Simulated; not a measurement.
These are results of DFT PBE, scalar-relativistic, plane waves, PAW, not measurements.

Levels along Γ–X–M–Γ–R–X | R–M, in eV from a zero inside the gap, sorted by energy at each point. Points in fractions of the primitive reciprocal vectors: Γ (0.000 0.000 0.000), X (0.000 0.500 0.000), M (0.500 0.500 0.000), R (0.500 0.500 0.500).
```tsv
point	k (1/Å, with 2π)	band 17	band 18	band 19	band 20	band 21	band 22	band 23
Γ	0.000	-2.05	-1.28	-1.28	-1.28	0.92	0.92	0.92
-	0.114	-2.10	-1.45	-1.32	-1.32	0.93	1.04	1.04
-	0.228	-2.22	-1.85	-1.40	-1.40	0.95	1.34	1.34
-	0.342	-2.38	-2.33	-1.48	-1.48	0.98	1.74	1.74
-	0.456	-2.76	-2.55	-1.55	-1.55	1.01	2.13	2.13
-	0.570	-3.01	-2.69	-1.60	-1.60	1.05	2.46	2.46
-	0.684	-3.15	-2.79	-1.63	-1.63	1.07	2.68	2.68
X	0.798	-3.21	-2.82	-1.64	-1.64	1.08	2.76	2.76
-	0.912	-3.05	-2.56	-1.76	-1.72	1.18	2.76	2.77
-	1.026	-2.94	-2.12	-2.03	-1.90	1.45	2.76	2.79
-	1.140	-2.82	-2.27	-2.12	-1.71	1.81	2.77	2.84
-	1.254	-2.69	-2.40	-2.33	-1.39	2.17	2.77	2.94
-	1.368	-2.57	-2.50	-2.45	-1.17	2.49	2.77	3.07
-	1.482	-2.61	-2.48	-2.46	-1.04	2.70	2.77	3.17
M	1.596	-2.65	-2.46	-2.46	-1.00	2.77	2.77	3.22
-	1.758	-2.58	-2.52	-2.44	-1.08	2.69	2.71	3.13
-	1.919	-2.64	-2.40	-2.38	-1.28	2.44	2.52	2.88
-	2.080	-2.65	-2.32	-2.12	-1.52	2.09	2.21	2.51
-	2.241	-2.45	-2.17	-1.83	-1.72	1.69	1.83	2.07
-	2.402	-2.05	-2.03	-1.69	-1.56	1.31	1.41	1.59
-	2.564	-2.05	-1.53	-1.42	-1.36	1.03	1.06	1.14
Γ	2.725	-2.05	-1.28	-1.28	-1.28	0.92	0.92	0.92
-	2.922	-2.00	-1.63	-1.45	-1.45	1.11	1.16	1.16
-	3.120	-2.40	-1.86	-1.74	-1.74	1.56	1.65	1.65
-	3.317	-3.26	-1.86	-1.86	-1.64	2.08	2.16	2.16
-	3.515	-4.02	-1.72	-1.72	-1.39	2.59	2.64	2.64
-	3.712	-4.35	-1.40	-1.40	-1.16	3.01	3.05	3.05
-	3.910	-4.52	-1.07	-1.07	-0.98	3.31	3.32	3.32
R	4.107	-4.58	-0.92	-0.92	-0.92	3.42	3.42	3.42
-	4.269	-4.52	-1.04	-1.01	-0.96	3.33	3.36	3.37
-	4.430	-4.32	-1.33	-1.24	-1.07	3.07	3.21	3.23
-	4.591	-3.90	-1.69	-1.54	-1.28	2.69	3.03	3.06
-	4.752	-3.24	-1.94	-1.88	-1.60	2.23	2.88	2.91
-	4.913	-2.52	-2.27	-2.02	-1.95	1.72	2.79	2.81
-	5.075	-2.73	-2.48	-1.90	-1.76	1.27	2.76	2.77
X	5.236	-3.21	-2.82	-1.64	-1.64	1.08	2.76	2.76
R	5.236	-4.58	-0.92	-0.92	-0.92	3.42	3.42	3.42
-	5.350	-4.55	-0.98	-0.98	-0.93	3.37	3.37	3.41
-	5.464	-4.47	-1.15	-1.15	-0.94	3.26	3.26	3.38
-	5.578	-4.29	-1.42	-1.42	-0.95	3.11	3.11	3.34
-	5.692	-3.76	-1.73	-1.73	-0.97	2.98	2.98	3.29
-	5.806	-3.22	-2.06	-2.06	-0.99	2.87	2.87	3.25
-	5.920	-2.81	-2.34	-2.34	-1.00	2.79	2.79	3.23
M	6.034	-2.65	-2.46	-2.46	-1.00	2.77	2.77	3.22
```

The cell has space group Pm-3m, 5 atoms and 40 electrons in the valence of the PAW potentials, and holds 3 elements, among them Ti; it is relaxed at this level.

Cutoff 420 eV, k mesh 8×8×8. No spin polarisation.

Question: Which material gives these bands?

Answer: SrTiO$_{3}$, conventional cell a = 3.936 Å (cubic). Other compounds weren't ruled out.

The cell was reached from a generator's guess, though it ends in a space group that the Crystallography Open Database lists for this formula.

Wall times with 5 atoms in the input, where recorded: PBE cell relaxation, 12 s; PBE single point, 49 s. They ran on one thread of Arm Neoverse V1. Launch command: `dft run input.yaml --threads 1 --pin off --max-ram 2560MiB --backend cpu --events-out ev --progress --plain --runs-dir out`. The times give a sense of scale, and aren't a controlled comparison. The hosts were shared, so the times are rough. The program was a development build.
